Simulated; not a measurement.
Eigenvalues along a path: ZnBr2 (1H layer)

```xyz
3
Lattice="3.6127 0.0000 0.0000 -1.8063 3.1286 0.0000 0.0000 0.0000 19.2500" Properties=species:S:1:pos:R:3 pbc="T T T"
Zn    0.0000    0.0000    9.6250
Br    0.0000    2.0858   11.2500
Br    0.0000    2.0858    8.0000
```

The layer was relaxed from a prototype, whose stability wasn't tested.

All numbers are PBEsol results (scalar-relativistic) from the program, with a Γ-centred 12×12×1 k mesh, Fermi–Dirac smearing of 0.02 eV, no spin polarisation. Methods: LAPW: all electrons, basis error target 1 meV/atom.

Path points, in fractions of the reciprocal vectors: Γ (0.000, 0.000, 0.000), M (0.500, 0.000, 0.000), K (0.333, 0.333, 0.000). Levels in eV from the valence-band top; bands 23 to 40, counted from the lowest band of the run. The gap is 2.68 eV.

```
# k(1/Å) point b23 b24 b25 b26 b27 b28 b29 b30 b31 b32 b33 b34 b35 b36 b37 b38 b39 b40
0.000 Γ -14.69 -14.06 -6.07 -5.99 -5.99 -5.87 -5.87 -4.46 -1.42 -0.42 -0.42 0.00 0.00 2.68 5.72 6.31 6.81 7.28
0.143 - -14.66 -14.03 -6.07 -5.99 -5.98 -5.87 -5.87 -4.44 -1.39 -0.74 -0.49 -0.24 -0.03 2.93 5.95 6.36 6.93 7.31
0.287 - -14.57 -13.96 -6.06 -5.96 -5.96 -5.89 -5.88 -4.40 -1.43 -1.32 -0.79 -0.67 -0.11 3.39 6.40 6.42 7.01 7.30
0.430 - -14.43 -13.85 -6.08 -5.92 -5.91 -5.90 -5.88 -4.37 -2.16 -1.66 -0.99 -0.91 -0.23 3.65 6.00 6.89 6.99 7.63
0.574 - -14.27 -13.73 -6.09 -5.93 -5.89 -5.87 -5.84 -4.39 -2.72 -2.32 -1.16 -0.81 -0.34 3.54 5.49 7.20 7.33 7.68
0.717 - -14.11 -13.61 -6.10 -5.95 -5.90 -5.82 -5.82 -4.53 -2.98 -2.87 -1.37 -0.62 -0.44 3.19 5.13 6.99 7.89 8.07
0.861 - -14.00 -13.53 -6.09 -5.96 -5.90 -5.84 -5.79 -4.70 -3.23 -3.02 -1.51 -0.51 -0.47 2.87 4.90 6.74 8.23 8.46
1.004 M -13.96 -13.49 -6.07 -5.97 -5.90 -5.86 -5.78 -4.78 -3.35 -3.01 -1.56 -0.54 -0.42 2.74 4.83 6.65 8.20 8.58
1.087 - -13.95 -13.49 -6.07 -5.98 -5.88 -5.86 -5.78 -4.76 -3.34 -3.01 -1.65 -0.60 -0.41 2.78 4.89 6.76 8.08 8.62
1.170 - -13.94 -13.48 -6.05 -6.02 -5.86 -5.85 -5.78 -4.72 -3.29 -2.99 -1.89 -0.79 -0.40 2.90 5.05 7.07 7.85 8.72
1.253 - -13.92 -13.47 -6.05 -6.02 -5.86 -5.82 -5.79 -4.66 -3.21 -2.98 -2.21 -1.06 -0.38 3.05 5.20 7.50 7.71 8.91
1.335 - -13.90 -13.45 -6.08 -5.98 -5.86 -5.80 -5.80 -4.57 -3.11 -3.02 -2.50 -1.36 -0.35 3.20 5.21 7.84 7.97 9.20
1.418 - -13.88 -13.44 -6.11 -5.95 -5.86 -5.81 -5.78 -4.46 -3.17 -3.01 -2.65 -1.63 -0.33 3.33 5.07 8.19 8.38 9.58
1.501 - -13.87 -13.42 -6.12 -5.92 -5.85 -5.83 -5.77 -4.36 -3.37 -2.93 -2.68 -1.83 -0.31 3.42 4.92 8.56 8.67 9.81
1.584 K -13.86 -13.42 -6.13 -5.91 -5.85 -5.84 -5.76 -4.32 -3.45 -2.89 -2.68 -1.90 -0.30 3.45 4.86 8.74 8.78 9.81
1.750 - -13.89 -13.44 -6.11 -5.96 -5.84 -5.82 -5.78 -4.42 -3.16 -2.94 -2.71 -1.68 -0.34 3.41 5.07 8.24 8.52 9.53
1.915 - -14.00 -13.52 -6.05 -6.03 -5.86 -5.81 -5.79 -4.46 -2.85 -2.79 -2.54 -1.26 -0.46 3.48 5.53 7.45 8.21 8.77
2.081 - -14.16 -13.65 -6.07 -5.99 -5.89 -5.85 -5.79 -4.39 -2.72 -2.49 -1.88 -0.88 -0.62 3.69 6.01 6.83 7.81 8.27
2.246 - -14.36 -13.80 -6.07 -5.93 -5.93 -5.87 -5.85 -4.35 -2.34 -1.88 -1.27 -0.94 -0.42 3.80 6.23 6.82 7.18 7.72
2.412 - -14.53 -13.93 -6.06 -5.96 -5.92 -5.90 -5.87 -4.39 -1.63 -1.33 -0.93 -0.79 -0.18 3.54 6.40 6.59 7.02 7.47
2.578 - -14.65 -14.03 -6.06 -5.99 -5.98 -5.87 -5.87 -4.44 -1.38 -0.83 -0.51 -0.31 -0.04 3.00 6.01 6.37 6.97 7.31
2.743 Γ -14.69 -14.06 -6.07 -5.99 -5.99 -5.87 -5.87 -4.46 -1.42 -0.42 -0.42 0.00 0.00 2.68 5.72 6.31 6.81 7.28
```

Time and hardware: the run behind this (3 atoms in its input) took 78 s of wall time on 2 threads of Arm Neoverse V1, with a peak memory of 0.5 GiB. Launch command: `dft run input.yaml --threads 2 --pin off --max-ram 4096MiB --backend cpu --events-out ev --progress --plain --runs-dir out`. The host was shared, and the program was a development build.
